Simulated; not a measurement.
MgCl2 (3R-MoS2 type), relaxed with r2SCAN+rVV10. The symmetry is R3m (No. 160, trigonal); conventional cell a = 3.511 Å, c = 18.606 Å, 22.07 Å³ an atom. Around Mg lie 6 Cl at 2.54 Å; around Cl lie 3 Mg at 2.54 Å.

The axes x, y and z are those of this cell:
```
CELL_PARAMETERS angstrom
1.75551 1.01354 6.20208
-1.75551 1.01354 6.20208
0.00000 -2.02708 6.20208
ATOMIC_POSITIONS crystal
Mg 0.00000 0.00000 0.00000
Cl 0.41565 0.41565 0.41565
Cl 0.25101 0.25101 0.25101
```

Unstrained: PBE gives an indirect gap of 4.582 eV, from Γ–S₀ (0.50 of the way from Γ) to Γ; the least direct gap is 4.709 eV at Γ. With r2SCAN the valence top lies at Γ–S₀ (0.50 of the way from Γ) and the conduction bottom at Γ, 5.348 eV higher; the smallest vertical gap, at Γ, is 5.475 eV. HSE06 gives an indirect gap of 5.915 eV, from Γ–S₀ (0.50 of the way from Γ) to Γ; the least direct gap is 6.042 eV at Γ. Meshes: PBE 8×8×8, r2SCAN 8×8×8, HSE06 6×6×6. Strains are changes of length per length, and xy shears are angles. After each strain the atoms were relaxed again with r2SCAN+rVV10 within the symmetry that the strain leaves, so tilts or polar shifts that break it weren't tested; points keep the names that they have in the unstrained zone. All values are calculated for a non-magnetic cell, which may be hypothetical.

(1) Apply xy shear, engineering strain (angle) -4.15 %. How far does the gap move, against the unstrained cell?

(2) For epitaxial -4.18 % in the xy plane, how far does the free direction move, and what happens to the gap?

Results:

(1) PBE: the gap goes from 4.582 to 4.551 eV (-0.031 eV); the edges go from Γ–S₀ (0.50) → Γ to (0.208, -0.021, -1/6) → Γ. r2SCAN: the gap goes from 5.348 to 5.315 eV (-0.033 eV); the edges go from Γ–S₀ (0.50) → Γ to (0.208, -0.021, -1/6) → Γ.

(2) The normal strain at zero normal stress is +0.94 %, 0.22 of the in-plane strain with the sign turned. PBE: the gap goes from 4.582 to 4.857 eV (+0.275 eV); the edges go from Γ–S₀ (0.50) → Γ to T → Γ. r2SCAN: the gap goes from 5.348 to 5.650 eV (+0.302 eV); the edges go from Γ–S₀ (0.50) → Γ to T → Γ. HSE06: the gap goes from 5.915 to 6.179 eV (+0.264 eV); the edges go from Γ–S₀ (0.50) → Γ to T → Γ.

Where an edge lies off the special points, it is a point of the mesh or the k point where a search put PBE's edge or least direct gap, reused for the other functionals, whose own edges may lie a little apart.

Coordinates of k points refer to the reciprocal vectors of the primitive cell of the runs.

Wall times with 3 atoms in the input: PBE single point (3 runs), 2.1 to 12 s each; r2SCAN single point (3 runs), 5.9 to 24 s each; HSE06 single point (2 runs), 61 s to 9.9 min each. They ran on 2 to 4 threads of Arm Neoverse V1 (where recorded). Each time covers all that its run computed. Some hosts were shared, so the times are rough. The program was a development build.
